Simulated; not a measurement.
Computed with DFT PBE, scalar-relativistic, plane waves, PAW. Settings: cutoff 420 eV, Γ-centred meshes spaced at most about 0.3 Å⁻¹ (2π included), Gaussian smearing. No spin polarisation.

These are static total energies at zero pressure.

Two forms of MgZn₃Se₃S were relaxed alike.

A.

```xyz
8
Lattice="4.0390 0.0000 0.0000 0.0000 4.0529 0.0000 0.0000 0.0000 11.4609" Properties=species:S:1:pos:R:3 pbc="T T T"
Mg    0.0000    0.0000   11.3403
Zn    2.0195    2.0265    2.8934
Zn    2.0195    2.0265    8.6343
Zn    0.0000    0.0000    5.7661
Se    0.0000    2.0265    4.3374
Se    2.0195    0.0000    7.2057
Se    2.0195    0.0000    1.4662
S     0.0000    2.0265    9.9304
```

B.

```xyz
16
Lattice="8.0873 0.0000 0.0000 0.0000 6.9911 0.0000 0.0000 0.0000 6.6421" Properties=species:S:1:pos:R:3 pbc="T T T"
Mg    4.0436    1.1771    3.4244
Mg    0.0000    5.8140    0.1034
Zn    6.1299    4.6814    3.2916
Zn    1.9574    4.6814    3.2916
Zn    0.0000    1.1071    3.2968
Zn    2.0862    2.3097    6.6127
Zn    6.0010    2.3097    6.6127
Zn    4.0436    5.8841    6.6178
Se    4.0436    5.7735    2.4602
Se    6.1205    2.3478    2.4542
Se    1.9667    2.3478    2.4542
Se    0.0000    1.2176    5.7812
Se    6.0104    4.6433    5.7752
Se    2.0769    4.6433    5.7752
S     0.0000    5.8349    2.5743
S     4.0436    1.1562    5.8953
```

Question: Which is lower in energy, and by how much?

Answer: A is lower, by 8 meV/atom. A has space group Pmm2 (No. 25), 23.5 Å³/atom and a gap of 1.51 eV on its mesh; B has space group Pmn2_1 (No. 31), 23.5 Å³/atom and a gap of 1.66 eV. In A, around Mg lie 2 S at 2.47 Å and 2 Se at 2.57 Å; around Zn on its first site lie 4 Se at 2.48 Å; Se on its first site has 4 Zn at 2.48 Å; around S lie 2 Zn at 2.40 Å and 2 Mg at 2.47 Å; 4 more sites not described. In B, Mg is surrounded by 1 S at 2.47 Å and 3 Se at 2.57–2.58 Å; around Zn on a site of symmetry 1 lie 1 S at 2.38 Å and 3 Se at 2.48–2.50 Å; Se on a site of symmetry m has 3 Zn at 2.49–2.50 Å and 1 Mg at 2.58 Å; S is surrounded by 3 Zn at 2.38 Å and 1 Mg at 2.47 Å; 2 more sites not described. Both come from invented guesses. The lowest form computed isn't among them: it has space group P3m1 (No. 156), 23.5 Å³/atom and lies 11 meV/atom below the best shown.

Kohn–Sham gaps at this level usually fall short of measured ones. Cells relaxed within their symmetry can be saddle points. Some candidate types were left out of the draw beforehand, so a known form may be missing.
